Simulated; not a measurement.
Method: DFT PBE, scalar-relativistic, plane waves, PAW. All cells share a 420 eV cutoff and Γ-centred k meshes spaced at most about 0.3 Å⁻¹ (about 0.25 or finer for metals, 2π included). No spin polarisation.

All energies are static (0 K, no zero-point motion).

Compare these two cells of Al₃BiO₃, each relaxed at this level.

A.

```xyz
7
Lattice="6.5547 0.0000 0.0000 0.0000 3.2399 0.0000 -0.0477 0.0000 6.6738" Properties=species:S:1:pos:R:3 pbc="T T T"
Al    1.0306    1.6199    3.6223
Al    2.4788    0.0000    5.8149
Al    5.1761    1.6199    5.6628
Bi    0.8711    1.6199    0.7919
O     4.2791    0.0000    5.9318
O     1.8325    0.0000    4.1074
O     5.9656    1.6199    4.1544
```

B.

```xyz
7
Lattice="3.0481 0.0000 0.0000 -1.5240 2.6397 0.0000 0.0000 0.0000 14.3823" Properties=species:S:1:pos:R:3 pbc="T T T"
Al    0.0000    1.7598    8.8421
Al    0.0000    0.0000    5.8834
Al    0.0000    1.7598    1.8779
Bi    0.0000    0.0000   13.5561
O     0.0000    1.7598    7.1078
O     0.0000    0.0000    9.3809
O     1.5240    0.8799    5.2000
```

Problem. Which is lower in energy, and by how much?

Solution. B is lower, by 44 meV/atom. A has space group Pm (No. 6), 20.2 Å³/atom and no gap on its mesh; B has space group P3m1 (No. 156), 16.5 Å³/atom and no gap. Counting O atoms around Al and Bi (those within 1.25 times the shortest such distance or 1.15 times the sum of covalent radii; a plus sign parts nearer from farther groups; the shortest distance is added where it is long for a bond; a slash parts the counts of unlike sites), A has Al 2/1+2, Bi 10 from 3.6 Å and B has Al 3 from 3.8 Å/4/3+3, Bi 1+6 from 4.2 Å. Both come from invented guesses. The lowest form computed isn't among them: it has space group P6_3/m (No. 176), 18.7 Å³/atom and lies 83 meV/atom below the best shown.

Weakly bound directions are ill-defined at this level, which has no dispersion term (P3m1), and this can change margins and order among such cells. Spin–orbit coupling, which can matter for Bi, is left out. Cells relaxed within their symmetry can be saddle points. Some structure types and database cells were kept out of the candidates from the start, so a known form may be missing.
